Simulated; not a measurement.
The elements of this relaxed trial crystal are hidden behind letters.

```
lattice vectors (Å)
  -1.5743    4.7223    2.2235
   1.5743   -4.7223    2.2235
   1.5743    4.7223   -2.2235
fractional positions
X 0.6674 0.9998 0.6677
X 0.3321 0.9998 0.3323
Z 0.0003 0.0003 0.0000
Q 0.0860 0.2570 0.8289
Q 0.4281 0.2570 0.1711
Q 0.7361 0.2361 0.5000
```

All numbers below come from an electronic-structure code, DFT PBE, scalar-relativistic, plane waves, PAW. The final run on the 6-atom cell used 420 eV, a Γ-centred 10×10×10 mesh, 0.02 eV smearing and no spin polarisation.

- Space group: Imm2 (No. 44)
- Conventional cell: a = 3.149 Å, b = 9.445 Å, c = 4.447 Å
- Volume per atom: 11.02 Å³
- Density: 4.16 g/cm³
- Energy over the elements: −1.043 eV/atom
- Gap on the 10×10×10 mesh of the 6-atom cell: 3.06 eV

Energies are uncorrected and count from the elements' standard states at the same level.

**Question.** X is a p-block element of period 3, Z is a p-block element of period 4 and Q is a p-block element of period 2. Which elements are they?

**Answer.** X = Al, Z = Ga, Q = N, so the formula is Al2GaN3. Density times volume gives a mean mass of 4.16 × 11.02/1.6605 = 27.6 u per atom, and this set has 27.6 u. Around Al lie 4 N at 1.90–1.91 Å; around Ga lie 4 N at 1.96–1.98 Å; N on a site of symmetry m is surrounded by 3 Al at 1.90–1.91 Å and 1 Ga at 1.98 Å; 1 more site not described. Other sets within the hints have nearly the same mass, so mass alone doesn't settle it; this one was computed.

Kohn–Sham gaps at this level usually fall short of measured ones. Symmetry constrained the relaxation, so the result can be a saddle point. Another cell of the same search, in Cmc2_1, lies 14 meV/atom lower, so this cell isn't the stable form at this level.

Run times: 3 of the runs behind this (PBE cell relaxation; inputs of 6 to 12 atoms) needed 40 s to 4 min of wall time each, on one thread of Arm Neoverse N1. Launch command: `dft run input.yaml --threads 1 --pin off --max-ram 2560MiB --backend cpu --events-out ev --progress --plain --runs-dir out`. The hosts were shared, so the times are rough. The program was a development build.
